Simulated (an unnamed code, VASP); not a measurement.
**One calculation of AlN, two programs**

```
CELL_PARAMETERS angstrom
3.05901 0.00000 0.00000
-1.52950 2.64918 0.00000
0.00000 0.00000 28.00000
ATOMIC_POSITIONS crystal
Al 0.33333 0.66667 0.50000
N 0.66667 0.33333 0.50000
```

Change from the starting cell: biaxial strain -0.020, atoms relaxed.

Alike in both runs: functional PBE; dispersion D3(BJ); k mesh 9 × 9 × 1; occupations gaussian, width 0.02 eV; no spin polarisation.

The unnamed code relaxed the structure, and its values are those at the end. VASP's run is a single point on that final structure, the one shown.

```csv
,VASP,unnamed code
version,VASP 6.6.1,unnamed code
potentials or method,"VASP PAW PBE potentials, release 64 (Al, N)","scalar-relativistic, plane waves, PAW"
plane-wave cutoff (eV),520,420
valence electrons in the cell,8,8
```

|  | VASP | unnamed code | unnamed code less VASP |
| --- | --- | --- | --- |
| gap on the k mesh at the Fermi level (eV) | 3.08 | 3.08 | +0.001 |
| least direct gap on the mesh (eV) | 3.72 | 3.72 | +0.001 |

The unnamed code warned: «stress_scf_threshold_loose».
